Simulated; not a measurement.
input.yaml

```yaml
crystal:
  lattice:
    - [-1.7303282102, 1.7303282102, 1.7303282102]
    - [1.7303282102, -1.7303282102, 1.7303282102]
    - [1.7303282102, 1.7303282102, -1.7303282102]
  atoms:
    - { symbol: Mg, position: [0.0, 0.0, 0.0] }
hamiltonian:
  xc: revpbe
  pseudopotentials:
    kind: paw
    paw:
      Mg: "pseudopotentials/Mg.paw"
basis:
  ecutwfc: 420
  fft_grid_basis: typed
kpoints:
  mp_grid: { grid: [14, 14, 14], shift: [0, 0, 0] }
magnetization:
  spin_polarized: false
scf:
  occupations: { method: fermi_dirac, width: 0.1 }
  lower_state_search: "off"
output:
  stress: true
  write_density: true
  write_potential: true
  elf: true
  volumetric_format: npy
```

Output

```
Engine: dft, aarch64-unknown-linux-gnu
Pseudopotentials: kind: paw
Pseudopotential: Mg, paw, valence charge 10, recommended cutoff 420 eV (normal) 
Functional definition: revPBE
  parameter kappa = 1.245
  parameter beta = 0.06672455060314922
  exchange = pbe_x(kappa = kappa, mu = beta*pi^2/3)
  correlation = pbe_c(beta = beta)
Crystal: 1 atoms, lattice volume = 20.723 Å³
Basis set: ecut = 420 eV, 381 PW (Γ)
Bands: 9, of which v1, the nominal top of the filled ones, is band 5 counted from 1 (4 counted from 0)
Symmetry: 48 space group operations
Space group: Im-3m (ITA 229), of the structure as read, at distance tolerance 2.7e-5 Å
k-points: 104 of 2744
Non-local potential: Mg, projectors of the file, l = 0: 3, l = 1: 2, l = 2: 1
PAW form: soft (Blöchl's): semilocal exchange-correlation on the pseudo side does not see the compensation charge
PAW frozen core: Mg, regenerated for the run's functional, and the local potential with it (the file was generated under x = pbe(κ = 0.804, μ = 0.2195149727645171), c = pbe(β = 0.06672455060314922))
PAW one-centre angular grid: Mg, 110 points (default); XC on 64 Gauss nodes
Initial density: superposition of atomic densities (neutral atoms: chi_scale 0, normalization atom), corrected by the library's trained network
Initial wavefunctions: pseudopotential atomic-orbital guess
Functional: x = revpbe(κ = 1.245, μ = 0.2195149727645171), c = pbe(β = 0.06672455060314922)
SCF iter   1: F=—  HF=-1925.776580 eV  |F-HF|=—  |Δ(HF+E_count)|=         —  Δρ=2.19e-3  dr2=3.57e-4  ethr=1.77e-3  ⟨swp⟩=5.3  Hψ=6514  notcnv=0
SCF iter   2: F=—  HF=-1925.776390 eV  |F-HF|=—  |Δ(HF+E_count)|=   1.90e-4  Δρ=7.16e-4  dr2=5.88e-5  ethr=3.57e-6  ⟨swp⟩=2.0  Hψ=2250  notcnv=0
SCF iter   3: F=—  HF=-1925.776399 eV  |F-HF|=—  |Δ(HF+E_count)|=   9.15e-6  Δρ=1.41e-4  dr2=3.29e-6  ethr=5.88e-7  ⟨swp⟩=3.0  Hψ=1453  notcnv=0
iter 4 did not close the SCF: its close was put off for the readings that it lacked (scf_convergence_deferred on its scf_iter line)
SCF iter   4: F=-1925.776401 eV  HF=-1925.776401 eV  |F-HF|=3.52e-10  |Δ(HF+E_count)|=   1.98e-6  Δρ=6.20e-6  dr2=1.47e-9  ethr=3.29e-8  ⟨swp⟩=2.1  Hψ=1431  notcnv=0
iter 5 did not close the SCF: its close was put off for the readings that it lacked (scf_convergence_deferred on its scf_iter line)
SCF iter   5: F=-1925.776401 eV  HF=-1925.776401 eV  |F-HF|=1.39e-11  |Δ(HF+E_count)|=   1.64e-9  Δρ=5.95e-7  dr2=2.94e-11  ethr=1.47e-11  ⟨swp⟩=2.0  Hψ=1476  notcnv=0
SCF iter   6: F=-1925.776401 eV  HF=-1925.776401 eV  |F-HF|=2.27e-13  |Δ(HF+E_count)|=  2.05e-12  Δρ=2.32e-8  dr2=3.23e-14  ethr=1.00e-12  ⟨swp⟩=3.7  Hψ=3535  notcnv=0
SCF 1 converged in 6 iterations: F = -1925.776401 eV  dr2 = 3.23e-14
SCF converged after 6 iterations
Free energy (F): -1925.776401 eV
Harris-Foulkes:  -1925.776401 eV  (|F-HF|=2.27e-13)
Internal energy: -1925.763729 eV  (E = F + TS)
E sigma→0 (E₀):  -1925.770065 eV
Entropy (-TS):   -0.012672 eV (-12.672 meV/atom)
Fermi energy:    6.699565 eV
--- Per-component energies (eV) ---
  E_band       = -347.276591
  E_kinetic    = 75.363232
  E_local      = -1579.243652  (includes V_loc(G=0)·N_el)
  E_nonlocal   = 95.677757
  E_hartree    = 562.480774
  E_xc         = -28.856478
  E_vxc        = -37.143918  (∫ρ·V_xc dr)
  E_paw        = -294.032147  (= ΣΔE_a)
  E_vpaw       = -26.891549  (= ΣTr[D̂ρ^β])
  E_aug_tail   = -0.000003  (compensation charges beyond the density's cutoff)
  E_ewald      = -757.134848
  E_core_change = -0.018363  (= ΣΔE_core)
  E_smearing   = -0.012672  (= −TS)
  E_closure    = 0.000000  (closes the sum)
  Σ components = -1925.776401   (vs F -1925.776401, Δ=0.00e0)
--- Stress (GPa, compression-positive) ---
        5.585428       0.000000      -0.000000
       -0.000000       5.585428      -0.000000
        0.000000       0.000000       5.585428
  P = ⅓ Tr σ = 5.5854 GPa (55.854 kbar)
--- Band table (eV; the first three rows and the last of 104) ---
  k-point 0: bands = ["-69.3831", "-35.9725", "-35.9725", "-35.9725", "-0.7549", "20.4195", "20.4195", "20.4195", "22.5005"]
  k-point 1: bands = ["-69.3828", "-35.9749", "-35.9734", "-35.9725", "-0.6258", "19.0021", "19.7591", "19.9526", "21.4790"]
  k-point 2: bands = ["-69.3821", "-35.9817", "-35.9757", "-35.9725", "-0.2397", "16.4174", "18.6309", "19.1168", "20.2870"]
  k-point 103: bands = ["-69.3738", "-36.0084", "-36.0084", "-36.0084", "10.6363", "10.6363", "10.8346", "10.8346", "10.8346"]
```

Launched by

```sh
dft run input.yaml --threads 2 --pin off --max-ram 5120MiB --backend cpu --events-out ev --progress --plain --runs-dir out
```

On 2 threads of Arm Neoverse V1 (shared host) this took about 1 s of wall time and 1.8 s of CPU time.
